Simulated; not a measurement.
Start of a relaxation of SiSn2:

Space group P6_3/mmc (No. 194). a = 3.263 Å, b = 3.263 Å, c = 15.476 Å, α = 90.00°, β = 90.00°, γ = 120.00°
```tsv
atom	site	symmetry	x	y	z
Si	2d	-6m2	0.3333	0.6667	0.7500
Sn	4f	3m.	0.3333	0.6667	0.0833
```

Theory: DFT PBE, scalar-relativistic, plane waves, PAW. Cutoff 420 eV, Gaussian smearing, Γ-centred meshes. Cell and atoms relax first on a coarse mesh and then on a finer one. In between, the cell is made exact in the group found at 0.06 Å. In metals the finer mesh still leaves noise of several meV/atom or more. The steps can't lower the symmetry of their start. No spin polarisation.

A guess keeps its type if space group and coordination stay and the shape of the cell changes little (axis ratios within about 15 %, angles within 6°); the volume may change.

Question: Does this structure survive the relaxation?

Answer: It doesn't keep its type. The symmetry stays P6_3/mmc (No. 194). The end has the 2H molybdenite type. The volume per atom grows by 11.9 %, from 23.8 to 26.6 Å³. The shortest distance goes from 3.19 Å (Si–Sn and Sn–Sn) to 2.79 Å (Si–Sn). The ratio c/a of the conventional cell changes by a factor of 0.64. Counting neighbours within 15 % of an atom's shortest distance, the start has Si 12, Sn 12 and the end Si 6, Sn 3. In detail, at the end Si is surrounded by 6 Sn at 2.79 Å; around Sn lie 3 Si at 2.79 Å.

```yaml
crystal:
  lattice:
    - [3.93576, 0.00000, 0.00000]
    - [-1.96788, 3.40847, 0.00000]
    - [0.00000, 0.00000, 11.89709]
  atoms:
    - { symbol: Si, position: [0.33333, 0.66667, 0.75000] }
    - { symbol: Si, position: [0.66667, 0.33333, 0.25000] }
    - { symbol: Sn, position: [0.33333, 0.66667, 0.11373] }
    - { symbol: Sn, position: [0.33333, 0.66667, 0.38627] }
    - { symbol: Sn, position: [0.66667, 0.33333, 0.61373] }
    - { symbol: Sn, position: [0.66667, 0.33333, 0.88627] }
```

The last run used a 12×12×4 mesh (in the run's order of axes) for its 6-atom cell and Gaussian smearing of 0.10 eV. Weakly bound directions are ill-defined at this level, which has no dispersion term. A structure relaxed within its symmetry needn't be a true minimum. Another cell of SiSn2 relaxed alike, in P-3m1, lies 122 meV/atom lower, so this cell isn't the stable form at this level.

Wall times with 6 atoms in the input, where recorded: PBE single point, 3.8 s; PBE cell relaxation (4 runs), 47 s to 6.7 min each. They ran on one thread of Intel Xeon at 2.7 GHz. Launch command: `dft run input.yaml --threads 1 --pin off --max-ram 2560MiB --backend cpu --events-out ev --progress --plain --runs-dir out`. The times give a sense of scale, and aren't a controlled comparison. The hosts were shared, and the program was a development build.
